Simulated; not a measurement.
These are results of DFT PBE, scalar-relativistic, plane waves, PAW, and for the lanthanide a 4f-in-core norm-conserving potential, not measurements. All cells share a 690 eV cutoff and Γ-centred k meshes spaced at most about 0.3 Å⁻¹ (about 0.25 or finer for metals, 2π included). No spin polarisation.

These are static total energies at zero pressure.

Two forms of TbGa2O3 were relaxed alike.

A.

```
CELL_PARAMETERS angstrom
3.02012 1.74367 2.89766
-3.02012 1.74367 2.89766
0.00000 -3.48734 2.89766
ATOMIC_POSITIONS crystal
Tb 0.00000 0.00000 0.00000
Ga 0.66991 0.66991 0.66991
Ga 0.33009 0.33009 0.33009
O 0.00000 0.50000 0.00000
O 0.50000 0.00000 0.00000
O 0.00000 0.00000 0.50000
```

B.

```
CELL_PARAMETERS angstrom
3.98070 0.00000 0.00000
-1.99035 3.44738 0.00000
0.00000 0.00000 6.43929
ATOMIC_POSITIONS crystal
Tb 0.00000 0.00000 0.00000
Ga 0.66667 0.33333 0.41624
Ga 0.33333 0.66667 0.58376
O 0.66667 0.33333 0.12354
O 0.33333 0.66667 0.87646
O 0.00000 0.00000 0.50000
```

Task: Which form is favoured at zero pressure, and by what margin per atom?

Result: A is lower, by 55 meV/atom. A has space group R-3m (No. 166), 15.3 Å³/atom and no gap on its mesh; B has space group P-3m1 (No. 164), 14.7 Å³/atom and no gap. Counting O atoms around Ga and Tb (those within 1.25 times the shortest such distance or 1.15 times the sum of covalent radii, 1.27 where that leaves under three; a plus sign parts nearer from farther groups; the shortest distance is added where it exceeds 1.18 times the sum of covalent radii), A has Tb 6, Ga 3 from 2.2 Å and B has Tb 6, Ga 1+3. The lower one is the more open, so pressure narrows the difference. In A, Tb has 6 O at 2.27 Å and 2 Ga at 2.87 Å; Ga is surrounded by 3 O at 2.25 Å and 1 Tb at 2.87 Å; O is surrounded by 2 Ga at 2.25 Å and 2 Tb at 2.27 Å. In B, around Tb lie 6 O at 2.43 Å; Ga has 1 O at 1.88 Å and 3 O at 2.36 Å; O on a site of symmetry 3m is surrounded by 1 Ga at 1.88 Å and 3 Tb at 2.43 Å; 1 more site not described. Both come from invented guesses. The lowest form computed isn't among them: it has space group P4/mmm (No. 123), 14.3 Å³/atom and lies 49 meV/atom below the best shown.

In R-3m, P-3m1 an odd number of valence electrons (the lanthanide is held trivalent, its 4f shell in the core) allows no gap without spin; another valence of the lanthanide, a larger cell or a magnetic state could open one. Cells relaxed within their symmetry can be saddle points. Some structure types and database cells were kept out of the candidates from the start, so a known form may be missing.

The lanthanide is trivalent by construction, without f bands, f moments or other valences.
